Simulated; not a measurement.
The elements of this relaxed trial crystal are hidden behind letters.

```
lattice vectors (Å)
   0.0000    3.9820    4.2917
   2.3761    0.0000    4.2917
   2.3761    3.9820    0.0000
fractional positions
X 0.0000 0.5000 0.0000
X 0.1696 0.8304 0.1696
X 0.8304 0.1696 0.8304
X 0.5000 0.0000 0.5000
Z 0.5000 0.5000 0.5000
```

Computed with an electronic-structure code, DFT PBE, scalar-relativistic, plane waves, PAW. The final run on the 5-atom cell used 420 eV, a Γ-centred 8×8×8 mesh, 0.10 eV smearing and no spin polarisation.

| Property | Result |
| --- | --- |
| Space group | Fmmm (No. 69) |
| Conventional cell | a = 4.752 Å, b = 7.964 Å, c = 8.583 Å |
| Volume per atom | 16.24 Å³ |
| Density | 4.26 g/cm³ |
| Formation energy | +0.22 eV/atom |
| Gap on the 8×8×8 mesh of the 5-atom cell | 0 eV (a metal) |

Energies are uncorrected and count from the elements' standard states at the same level.

**Question.** X is a p-block element of period 3 and Z is a d-block element of period 5. Which elements are they?

**Answer.** X = Si, Z = Mo, so the formula is Si4Mo. Density times volume gives a mean mass of 4.26 × 16.24/1.6605 = 41.7 u per atom, and this set has 41.7 u. Around Si on a site of symmetry 2/m lie 2 Si at 2.38 Å, 2 Mo at 2.45 Å and 4 Si at 2.80 Å; around Si on a site of symmetry m2m lie 3 Mo at 2.63–2.73 Å and 7 Si at 2.70–2.80 Å; Mo is surrounded by 4 Si at 2.45 Å and 6 Si at 2.63–2.73 Å. Other sets within the hints have nearly the same mass, so mass alone doesn't settle it; this one was computed.

Symmetry constrained the relaxation, so the result can be a saddle point. Another cell of the same search, in I4/mmm, lies 163 meV/atom lower, so this cell isn't the stable form at this level.

Wall-clock times with 5 atoms in the input, where recorded: PBE single point, 21 s; PBE cell relaxation (3 runs), 28 s to 2.5 min each. They ran on one thread of Intel Xeon at 2.7 GHz. Launch command: `dft run input.yaml --threads 1 --pin off --max-ram 2560MiB --backend cpu --events-out ev --progress --plain --runs-dir out`. The times give a sense of scale, and aren't a controlled comparison. The hosts were shared, and the program was a development build.
